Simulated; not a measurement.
SnO2 built on the fluorite prototype was put through the program (plane waves). Cell and atoms come from a relaxation with r2SCAN.

Structure:
```cif
data_structure
_symmetry_space_group_name_H-M 'P 1'
_symmetry_Int_Tables_number 1
_cell_length_a 3.5829
_cell_length_b 3.5829
_cell_length_c 3.5829
_cell_angle_alpha 60.000
_cell_angle_beta 60.000
_cell_angle_gamma 60.000
_cell_volume 32.52
loop_
_atom_site_label
_atom_site_type_symbol
_atom_site_fract_x
_atom_site_fract_y
_atom_site_fract_z
_atom_site_occupancy
Sn1 Sn 0.00000 0.00000 0.00000 1
O1 O 0.25000 0.25000 0.25000 1
O2 O 0.75000 0.75000 0.75000 1
```

Abridged output:
```
scf.n_extra_bands = 4 over 13 filled bands (N_el = 26.0): the run solves 17 bands
Functional definition: HSE06
Crystal: 3 atoms, lattice volume = 32.522 Å³
Basis set: ecut = 420 eV, 609 PW (Γ)
Symmetry: 48 space group operations
Space group: Fm-3m (ITA 225)
k-points: 16 of 216
Exchange kernel: α = 0.2500, screened, ω = 0.2079 Å⁻¹, Wigner–Seitz truncation, v(0) = 1045.6471 eV·Å³, q-mesh 6×6×6
hybrid outer 1: dexx = +1.511e-2 eV, tail = 6.77e-5 eV
hybrid outer 2: dexx = +4.554e-7 eV, tail = 3.56e-8 eV, Δε = 4.45e-3 eV
Free energy (F): -7161.849900 eV
Fermi energy:    10.678727 eV
--- Forces (eV/Å), atoms counted from 1 ---
  atom   1  Sn      0.00000      0.00000      0.00000
  atom   2  O       0.00000      0.00000      0.00000
  atom   3  O       0.00000      0.00000      0.00000
--- Stress (GPa, compression-positive) ---
       -2.704040       0.000000       0.000000
        0.000000      -2.704040       0.000000
        0.000000       0.000000      -2.704040
  P = ⅓ Tr σ = -2.7040 GPa (-27.040 kbar)
--- Band table (eV; the first three rows and the last of 16) ---
  k-point 0: bands = […, 7.5114, 7.5114, 7.5114, 9.2142, 9.2142, 9.2142, 12.3857, 19.4968, 19.4968, 19.4968]
  k-point 1: bands = […, 6.5782, 7.3738, 7.3738, 8.0924, 9.0024, 9.0024, 14.2573, 19.3203, 20.2256, 20.2256]
  k-point 2: bands = […, 5.1001, 7.0035, 7.1314, 7.1314, 8.5867, 8.5867, 16.4940, 19.8487, 21.9636, 21.9636]
  k-point 15: bands = […, 2.0178, 4.3185, 5.9885, 8.7461, 10.3684, 10.6787, 16.5375, 21.1524, 21.7893, 23.6743]
```

Levels at the listed points, from bands.tsv (eV from the Fermi energy, bands near the gap, counted from 0):
```tsv
# k_distance	band_8	band_9	band_10	band_11	band_12	band_13	band_14	band_15	band_16
# fermi_ev = 10.678727
# [0, 0, 0] at k_distance = 0.000000
# [0.5, 0, 0.5] at k_distance = 1.240037
# [0.625, 0.25, 0.625] at k_distance = 1.678456
# [0.375, 0.375, 0.75] at k_distance = 2.437821
# [0.5, 0.5, 0.5] at k_distance = 3.197185
# [0.5, 0.25, 0.75] at k_distance = 4.074024
# [0.25, -0.5, -0.25] at k_distance = 6.034695
# levels_relative_to = fermi_ev
0.000	-3.167	-3.167	-1.465	-1.465	-1.465	1.707	8.818	8.818	8.818
1.240	-5.946	-5.946	-0.191	-0.191	-0.121	4.883	8.991	11.791	14.544
1.678	-5.622	-5.384	-1.569	-0.763	-0.167	5.947	10.621	11.222	13.213
2.438	-5.622	-5.384	-1.569	-0.763	-0.167	5.947	10.621	11.222	13.213
3.197	-4.145	-3.654	-3.654	-2.299	-2.299	6.651	9.784	12.453	12.453
4.074	-6.509	-3.380	-3.380	-0.334	0.022	6.255	10.797	11.732	11.732
6.035	-6.509	-3.380	-3.380	-0.334	0.022	6.255	10.797	11.732	11.732
```
In order the rows are Γ, X, U, K, L, W, W.

**Question.** What input produced it? Give the YAML.

**Answer.**
```yaml
crystal:
  # lattice and atoms as above
kpoints:
  mp_grid: { grid: [6, 6, 6] }
  band_path:
    path:
      - [0.0, 0.0, 0.0]
      - [0.5, 0.0, 0.5]
      - [0.625, 0.25, 0.625]
      - [0.375, 0.375, 0.75]
      - [0.5, 0.5, 0.5]
      - [0.5, 0.25, 0.75]
      - [0.25, -0.5, -0.25]
    npoints: 1
hamiltonian:
  xc: hse06
scf:
  occupations: { method: fixed }
  n_extra_bands: 4
output:
  forces: true
  stress: true
  eigenvalues: true
```
The exchange loop shows exact exchange. A single point prints forces and stress when the output block asks for them. This is the file that was run; thresholds and some counts can't be read off the log exactly.

Run as `dft run input.yaml --threads 2 --pin off --max-ram 2211MiB --backend cpu --events-out ev --progress --plain --runs-dir out`. Wall time 43 s on 2 threads of Arm Neoverse V1, with other jobs on the host; peak host memory 1.1 GiB.

All values are calculated for a non-magnetic cell, which may be hypothetical.

No spin-orbit coupling is included; it can move band edges with weight on the heavy atoms by tenths of an eV.

The stress of a hybrid is loosely converged in these runs.

The meshes of the hybrids are coarse, so their gaps aren't converged to the digits shown.
